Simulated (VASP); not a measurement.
# KCl: G0W0 on LDA

KCl, Fm-3m (no. 225), 2 atoms in the cell. LDA, GW; PAW potentials K_sv_GW, Cl_GW (LDA set).

GW scheme: G0W0; Iterations: 1; Orbital cutoff (eV): 300; Response cutoff (eV): 200; Empty bands, in units of the plane waves under the response cutoff: 0.8; Frequency points: 96.

## Input

INCAR.step1:
```
SYSTEM = KCl
PREC = Accurate
ENCUT = 300
ISMEAR = 0
SIGMA = 0.05
LASPH = .TRUE.
LREAL = .FALSE.
GGA = CA
ALGO = Normal
EDIFF = 1E-8
NELM = 150
LWAVE = .TRUE.
LCHARG = .FALSE.
```

INCAR.step2, as INCAR.step1 but for:
```
- ALGO = Normal
- NELM = 150
+ ALGO = Exact
+ NELM = 1
+ ISTART = 1
+ NBANDS = 328
+ LOPTICS = .TRUE.
```

INCAR.step3:
```
SYSTEM = KCl
PREC = Accurate
ENCUT = 300
ISMEAR = 0
SIGMA = 0.05
LASPH = .TRUE.
LREAL = .FALSE.
GGA = CA
ALGO = EVGW0
NBANDS = 328
NBANDSGW = 12
ENCUTGW = 200
NOMEGA = 96
PRECFOCK = Low
ISTART = 1
LWAVE = .FALSE.
LCHARG = .FALSE.
NELMGW = 1
OMEGAMAX = 20
```

KPOINTS:
```
k-points
0
Gamma
  4 4 4
```

POSCAR:
```
KCl
1.0
    0.0000000000      3.1464700000      3.1464700000
    3.1464700000      0.0000000000      3.1464700000
    3.1464700000      3.1464700000      0.0000000000
K Cl
1 1
Direct
    0.0000000000      0.0000000000      0.0000000000
    0.5000000000      0.5000000000      0.5000000000
```

Commands (each step's output is kept before the next begins):
```
cat potpaw_LDA.64/K_sv_GW/POTCAR potpaw_LDA.64/Cl_GW/POTCAR > POTCAR
cp INCAR.step1 INCAR
mpirun -np 4 vasp_std > vasp.out
cp INCAR.step2 INCAR
mpirun -np 4 vasp_std > vasp.out
cp INCAR.step3 INCAR
mpirun -np 4 vasp_std > vasp.out
```

## Result

- Quasiparticle gap on the mesh (eV): 7.90
- Gap of the starting point on the mesh (eV): 4.75
- Quasiparticle gap at the zone centre (eV): 7.90
- Starting gap at the zone centre (eV): 4.75
- Correction of the gap between the band edges on the mesh (eV): 3.15
- Shift of the valence top (eV): -2.00
- Shift of the conduction bottom (eV): 1.14
- Z of the valence top at the zone centre: 0.79

Levels near the gap:

| k point | band | start (eV) | quasiparticle (eV) |
|---|---|---|---|
| 0 0 0 | 5 | -11.44 | -14.59 |
| 0 0 0 | 6 | -0.91 | -2.92 |
| 0 0 0 | 7 | -0.91 | -2.92 |
| 0 0 0 | 8 | -0.91 | -2.92 |
| 0 0 0 | 9 | 3.84 | 4.98 |
| 0 0 0 | 10 | 7.16 | 9.06 |
| 0 0 0 | 11 | 7.16 | 9.06 |
| 0 0 0 | 12 | 7.16 | 9.06 |

VASP 6.6.1 took 121 s on 4 cores (Intel Xeon Platinum 8375C @ 2.90GHz (Ice Lake)), a shared host.
